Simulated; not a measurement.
The elements of this relaxed trial crystal are hidden behind letters.

```
lattice vectors (Å)
   0.0000    6.0698    5.6139
   2.1155    0.0000    5.6139
   2.1155    6.0698    0.0000
fractional positions
X 0.9960 0.9960 0.0040
X 0.2460 0.2460 0.2540
Z 0.5491 0.5491 0.4509
Z 0.1518 0.5498 0.0458
Z 0.9974 0.2042 0.7002
Z 0.2042 0.9974 0.0982
Z 0.5498 0.1518 0.2526
Z 0.7991 0.7991 0.7009
```

Computed with DFT PBE, scalar-relativistic, plane waves, PAW. Plane waves to 420 eV, a 6×6×6 mesh through Γ for the 8-atom cell and 0.02 eV Gaussian smearing; no spin polarisation.

- Space group: Fdd2 (No. 43)
- Conventional cell: a = 4.231 Å, b = 12.140 Å, c = 11.228 Å
- Volume per atom: 18.02 Å³
- Density: 3.36 g/cm³
- Formation energy: −4.056 eV/atom
- Gap on the 6×6×6 mesh of the 8-atom cell: 6.84 eV

Energies are uncorrected and count from the elements' standard states at the same level.

Question: X is a d-block element of period 5 and Z is a p-block element of period 2. Which elements are they?

Answer: X = Y, Z = F, so the formula is YF3. Density times volume gives a mean mass of 3.36 × 18.02/1.6605 = 36.5 u per atom, and this set has 36.5 u. Y is surrounded by 6 F at 2.19–2.20 Å; F on a site of symmetry 2 is surrounded by 2 Y at 2.20 Å; F on a site of symmetry 1 is surrounded by 2 Y at 2.19–2.20 Å. Other sets within the hints have nearly the same mass, so mass alone doesn't settle it; this one was computed.

Kohn–Sham gaps at this level usually fall short of measured ones. This cell was reached by moving the atoms of another relaxed cell at random and relaxing again, last within the group found; it had no such test of its own.

Wall time of the runs with 8 atoms in the input, where recorded: PBE single point, 2.9 s; PBE cell relaxation (2 runs), 20 to 70 s each. They ran on 4 threads of Arm Neoverse V2. Launch command: `dft run input.yaml --threads 4 --pin off --max-ram 8192MiB --backend cpu --events-out ev --progress --plain --runs-dir out`. Each time covers all that its run computed. The hosts were shared, and the program was a development build.
